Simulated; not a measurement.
Input

```yaml
crystal:
  lattice:
    - [0.0, 1.9258267213, 1.9258267213]
    - [1.9258267213, 0.0, 1.9258267213]
    - [1.9258267213, 1.9258267213, 0.0]
  atoms:
    - { symbol: V, position: [0.0, 0.0, 0.0] }
hamiltonian:
  xc: r2scan
  pseudopotentials:
    kind: paw
    paw:
      V: "pseudopotentials/V.paw"
basis:
  ecutwfc: 500
  fft_grid_basis: typed
kpoints:
  mp_grid: { grid: [16, 16, 16], shift: [0, 0, 0] }
magnetization:
  spin_polarized: false
scf:
  occupations: { method: fermi_dirac, width: 0.1 }
  lower_state_search: "off"
output:
  stress: true
```

and its output:

```
Engine: dft, x86_64-unknown-linux-gnu
Pseudopotentials: kind: paw
Pseudopotential: V, paw, valence charge 13, recommended cutoff 500 eV (meta_gga) 
Functional definition: r2SCAN
  parameter k0 = 0.174
  parameter k1 = 0.065
  parameter a1 = 4.9479
  exchange = r2scan_x(k0 = k0, k1 = k1, a1 = a1)
  correlation = r2scan_c
Crystal: 1 atoms, lattice volume = 14.285 Å³
Basis set: ecut = 500 eV, 339 PW (Γ), exchange–correlation on 80×80×80 points (64 copies of the dense FFT grid, shifted against one another)
Bands: 11, of which v1, the nominal top of the filled ones, is band 7 counted from 1 (6 counted from 0)
Symmetry: 48 space group operations
Space group: Fm-3m (ITA 225), of the structure as read, at distance tolerance 2.4e-5 Å
k-points: 145 of 4096
Non-local potential: V, projectors of the file, l = 0: 3, l = 1: 2, l = 2: 3, l = 3: 1
PAW form: soft (Blöchl's): semilocal exchange-correlation on the pseudo side does not see the compensation charge
PAW frozen core: V, regenerated for the run's functional (the file was generated under x = pbe(κ = 0.804, μ = 0.2195149727645171), c = pbe(β = 0.06672455060314922))
PAW one-centre angular grid: V, 590 points (default); XC on 160 Gauss nodes
Initial density: superposition of atomic densities (neutral atoms: chi_scale 0, normalization atom), corrected by the library's trained network
Initial wavefunctions: pseudopotential atomic-orbital guess
Functional: x = r2scan, c = r2scan; τ floored in thin density (d = 2e-4 eV/Å³)
SCF iter   1: F=-2916.804396 eV  HF=-2916.820129 eV  |F-HF|=1.57e-2  |Δ(HF+E_count)|=         —  Δρ=2.08e-2  dr2=4.91e-2  dr2_τ=1.59e-2  ethr=1.77e-3  ⟨swp⟩=4.3  Hψ=7929  notcnv=0
SCF iter   2: F=-2916.829813 eV  HF=-2916.838309 eV  |F-HF|=8.50e-3  |Δ(HF+E_count)|=   1.82e-2  Δρ=1.03e-2  dr2=1.07e-2  dr2_τ=9.43e-4  ethr=3.78e-4  ⟨swp⟩=2.8  Hψ=4207  notcnv=0  defer=1
SCF iter   3: F=-2916.835758 eV  HF=-2916.835352 eV  |F-HF|=4.06e-4  |Δ(HF+E_count)|=   2.96e-3  Δρ=2.49e-3  dr2=2.36e-4  dr2_τ=6.91e-5  ethr=8.23e-5  ⟨swp⟩=2.7  Hψ=3013  notcnv=0  defer=1
SCF iter   4: F=-2916.835800 eV  HF=-2916.835781 eV  |F-HF|=1.87e-5  |Δ(HF+E_count)|=   4.29e-4  Δρ=4.39e-4  dr2=8.96e-6  dr2_τ=1.73e-6  ethr=1.82e-6  ⟨swp⟩=2.0  Hψ=2543  notcnv=0  defer=1
SCF iter   5: F=-2916.835802 eV  HF=-2916.835801 eV  |F-HF|=3.14e-7  |Δ(HF+E_count)|=   2.03e-5  Δρ=6.92e-5  dr2=2.65e-7  dr2_τ=2.45e-8  ethr=6.89e-8  ⟨swp⟩=3.0  Hψ=2627  notcnv=0  defer=1
SCF iter   6: F=-2916.835802 eV  HF=-2916.835802 eV  |F-HF|=1.81e-10  |Δ(HF+E_count)|=   3.70e-7  Δρ=5.38e-6  dr2=2.68e-9  dr2_τ=1.20e-10  ethr=7.69e-10  ⟨swp⟩=4.0  Hψ=4505  notcnv=0
SCF 1 converged in 6 iterations: F = -2916.835802 eV  dr2 = 2.68e-9
SCF converged after 6 iterations
Free energy (F): -2916.835802 eV
Harris-Foulkes:  -2916.835802 eV  (|F-HF|=1.81e-10)
Internal energy: -2916.782982 eV  (E = F + TS)
E sigma→0 (E₀):  -2916.809392 eV
Entropy (-TS):   -0.052820 eV (-52.820 meV/atom)
Fermi energy:    15.687870 eV
--- Per-component energies (eV) ---
  E_band       = -174.677336
  E_kinetic    = 334.589795
  E_local      = -931.163622  (includes V_loc(G=0)·N_el)
  E_nonlocal   = -46.261525
  E_hartree    = 421.402887
  E_xc         = -126.173813
  E_vxc        = -183.621883  (∫ρ·V_xc dr)
  E_paw        = -1120.514233  (= ΣΔE_a)
  E_vpaw       = -203.303302  (= ΣTr[D̂ρ^β])
  E_aug_tail   = 0.000189  (compensation charges beyond the density's cutoff)
  E_vtau       = 12.278805  (kinetic-family band-sum trace: ∫τ·v_τ [+ j·A + Jᵃ·Aᵃ] dr)
  E_ewald      = -1448.396878
  E_core_change = -0.265781  (= ΣΔE_core)
  E_smearing   = -0.052820  (= −TS)
  E_closure    = 0.000000  (closes the sum)
  Σ components = -2916.835802   (vs F -2916.835802, Δ=0.00e0)
--- Stress (GPa, compression-positive) ---
       -6.752565      -0.000000      -0.000000
        0.000000      -6.752565      -0.000000
       -0.000000      -0.000000      -6.752565
  P = ⅓ Tr σ = -6.7526 GPa (-67.526 kbar)
```

Launched by

```sh
dft run input.yaml --threads 1 --pin off --max-ram 3584MiB --backend cpu --events-out ev --progress --plain --runs-dir out
```

On 1 thread of Intel(R) Xeon(R) Platinum 8259CL CPU @ 2.50GHz (Skylake/Cascade Lake) (shared host) this took about 3.9 s of wall time and 3.8 s of CPU time.
